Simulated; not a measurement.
# Gd2SeO2 (Ce2O2S type): equation of state

An exercise on one series of results from a longer session: the logs are not shown, and one member is left open.

Program: an electronic-structure code. Level of theory: DFT PBE, scalar-relativistic, plane waves, PAW. These are calculated values, not measurements.

3 further runs of the same task are left out: 2 that didn't finish, 1 set aside as unsound or not needed.

### The starting structure

The structure is trigonal, space group P-3m1 (No. 164). Conventional cell: a = 3.903 Å, b = 3.903 Å, c = 6.911 Å, α = 90.00°, β = 90.00°, γ = 120.00°. Gd (site symmetry 3m) has 4 O at 2.32 to 2.33 Å and 3 Se at 3.02 Å as nearest neighbours. Around O (site symmetry 3m) lie 4 Gd at 2.32 to 2.33 Å. Se (site symmetry -3m) is surrounded by 6 Gd at 3.02 Å.

Structure file:

```cif
data_structure
_symmetry_space_group_name_H-M 'P 1'
_symmetry_Int_Tables_number 1
_cell_length_a 3.9055
_cell_length_b 7.8069
_cell_length_c 6.9107
_cell_angle_alpha 90.002
_cell_angle_beta 90.000
_cell_angle_gamma 120.017
_cell_volume 182.44
loop_
_atom_site_label
_atom_site_type_symbol
_atom_site_fract_x
_atom_site_fract_y
_atom_site_fract_z
_atom_site_occupancy
Gd1 Gd 0.33350 0.33350 0.28993 1
Gd2 Gd 0.66650 0.16650 0.71007 1
O1 O 0.33323 0.33323 0.62545 1
O2 O 0.66677 0.16677 0.37455 1
Se1 Se 0.00000 0.00000 0.00000 1
Gd3 Gd 0.33350 0.83350 0.28993 1
Gd4 Gd 0.66650 0.66650 0.71007 1
O3 O 0.33323 0.83323 0.62545 1
O4 O 0.66677 0.66677 0.37455 1
Se2 Se 0.00000 0.50000 0.00000 1
```

This cell comes from an earlier session at PBE: 18.244 Å³/atom at 0.00 GPa, on a 8×4×4 mesh. The large moments point both ways and cancel.

Volume factors to run: 0.980, 1.020, 0.960, 1.040, 1.070, 1.100, 0.945.

The first run:

input.yaml

```yaml
crystal:
  lattice:
    - [3.8792850528, 0.0, 0.0]
    - [-3.8792850528, 6.7144459689, -0.0001503152]
    - [0.0, -0.0001536168, 6.8642812132]
  atoms:
    - { symbol: Gd, position: [0.3334986616, 0.3334986616, 0.289931168], spin: 7.47 }
    - { symbol: Gd, position: [0.6665013384, 0.1665013384, 0.710068832], spin: 7.47 }
    - { symbol: O, position: [0.3332282137, 0.3332282137, 0.6254521142] }
    - { symbol: O, position: [0.6667717863, 0.1667717863, 0.3745478858] }
    - { symbol: Se, position: [0.0, 1.0, 1.0] }
    - { symbol: Gd, position: [0.3334986616, 0.8334986616, 0.289931168], spin: -7.47 }
    - { symbol: Gd, position: [0.6665013384, 0.6665013384, 0.710068832], spin: -7.47 }
    - { symbol: O, position: [0.3332282137, 0.8332282137, 0.6254521142] }
    - { symbol: O, position: [0.6667717863, 0.6667717863, 0.3745478858] }
    - { symbol: Se, position: [0.0, 0.5, 1.0] }
basis:
  ecutwfc: 420
  ecutrho_ratio: 4
kpoints:
  mp_grid: { grid: [8, 4, 4] }
hamiltonian:
  xc: pbe
scf:
  occupations: { method: gaussian, width: 0.05 }
output:
  forces: true
  stress: true
  eigenvalues: true
  populations: true
magnetization:
  spin_polarized: true
relax:
  f_tol: 0.01
  max_steps: 40
  cell: { stress_tol: 0.1, fix: [volume] }
```

Run with:

```sh
$ dft run input.yaml --threads 4 --pin off --max-ram 8192MiB --backend cpu --events-out ev --progress --plain --runs-dir out
```

Steps of the session up to this table: Volume × 0.980; Volume × 1.020; At 0.960 of the relaxed volume; Scaling the volume by 1.040; At 1.070 of the relaxed volume; At 1.100 of the relaxed volume; At 0.945 of the relaxed volume.

One table of the session follows, with a row left open; its other results are not shown here.

It belongs to the step «Energy and pressure against volume». 

| volume (Å³/atom) | energy (meV/atom) | pressure (GPa) | gap (eV) | moment of atom 1 (μB) |
| --- | --- | --- | --- | --- |
| 17.241 | 19.71 | 6.62 | 1.85 | 6.77 |
| 17.515 | 10.12 | 4.61 | 1.80 | 6.78 |
| 17.880 | ? | ? | ? | ? |
| 18.244 | 0.00 | 0.00 | 1.68 | 6.79 |
| 18.609 | 2.27 | -1.95 | 1.61 | 6.79 |
| 18.974 | 8.72 | -3.69 | 1.54 | 6.80 |
| 19.522 | 25.32 | -5.96 | 1.44 | 6.80 |
| 20.069 | 49.02 | -7.86 | 1.34 | 6.80 |

Q: Estimate the row for volume (Å³/atom) = 17.880 from the others.

Worked estimate for «energy (meV/atom)». A straight line through the neighbours (17.515, 10.12) and (18.244, 0.00) gives 10.12 + (0.00 − 10.12) × (17.880 − 17.515) / (18.244 − 17.515) = 5.05; a parabola fitted to 4 rows on both sides gives 2.49.

**Answer.** energy (meV/atom): 2.44; pressure (GPa): 2.18; gap (eV): 1.74; moment of atom 1 (μB): 6.79. In «energy (meV/atom)» the line misses by +2.61 and the parabola by +0.05.

To keep in mind: Warnings in the runs' records: stability check not made.

Run times: 8 of the runs behind this (inputs of 10 atoms) needed 2.2 to 3.2 min of wall time each (median 2.6 min), on 4 threads of Arm Neoverse V1. The hosts were shared with other jobs. The program was a development build.
